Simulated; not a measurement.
All numbers below come from an electronic-structure code, DFT PBE, scalar-relativistic, plane waves, PAW. All cells share a 420 eV cutoff and Γ-centred k meshes spaced about 0.3 Å⁻¹ or finer (0.25 for metals, 2π included). No spin polarisation.

Temperature and zero-point effects are left out.

Two forms of NbAl₂N₃ were relaxed alike.

A.

Space group P-3m1 (No. 164). a = 2.904 Å, b = 2.904 Å, c = 7.590 Å, α = 90.00°, β = 90.00°, γ = 120.00°
| atom | site | symmetry | x | y | z |
| --- | --- | --- | --- | --- | --- |
| Al | 2d | 3m. | 0.6667 | 0.3333 | 0.6551 |
| Nb | 1a | -3m. | 0.0000 | 0.0000 | 0.0000 |
| N | 2d | 3m. | 0.6667 | 0.3333 | 0.1960 |
| N | 1b | -3m. | 0.0000 | 0.0000 | 0.5000 |

B.

Space group Cmc2_1 (No. 36). a = 10.068 Å, b = 5.785 Å, c = 4.649 Å, α = 90.00°, β = 90.00°, γ = 90.00°
```
atom  site  symmetry       x       y       z
  Al    8b         1  0.6714  0.8443  0.9938
  Nb    4a       m.. 0.0000  0.1473  0.4362
   N    8b         1  0.6784  0.8372  0.4035
   N    4a       m.. 0.0000  0.7828  0.4275
```

Question: Which is lower in energy, and by how much?

Answer: A is lower, by 129 meV/atom. A has Al and Nb ordered on rock salt sites, space group P-3m1 (No. 164), 9.2 Å³/atom and no gap on its mesh; B has Al and Nb ordered on wurtzite sites, space group Cmc2_1 (No. 36), 11.3 Å³/atom and no gap. Counting N atoms around Al and Nb (those within 1.25 times the shortest such distance or 1.15 times the sum of covalent radii; a plus sign parts nearer from farther groups), A has Nb 6, Al 6 and B has Nb 3+2, Al 4. The denser one is the lower, and pressure would at first widen the difference. Both come from trial cells of a structure search.

With atoms moved at random, A came back. B had no clear such test and can be a saddle point.

Wall-clock times, where recorded: PBE cell relaxation (2 runs, 6 to 12 atoms), 26 s to 8.4 min each on one thread; PBE phonon run, 7.6 min on 3 threads. They ran on AMD EPYC (Zen 3). Launch command of the longest: `dft run input.yaml --threads 1 --pin off --max-ram 2560MiB --backend cpu --events-out ev --progress --plain --runs-dir out`. The times give a sense of scale, and aren't a controlled comparison. The hosts were shared, so the times are rough. The program was a development build.
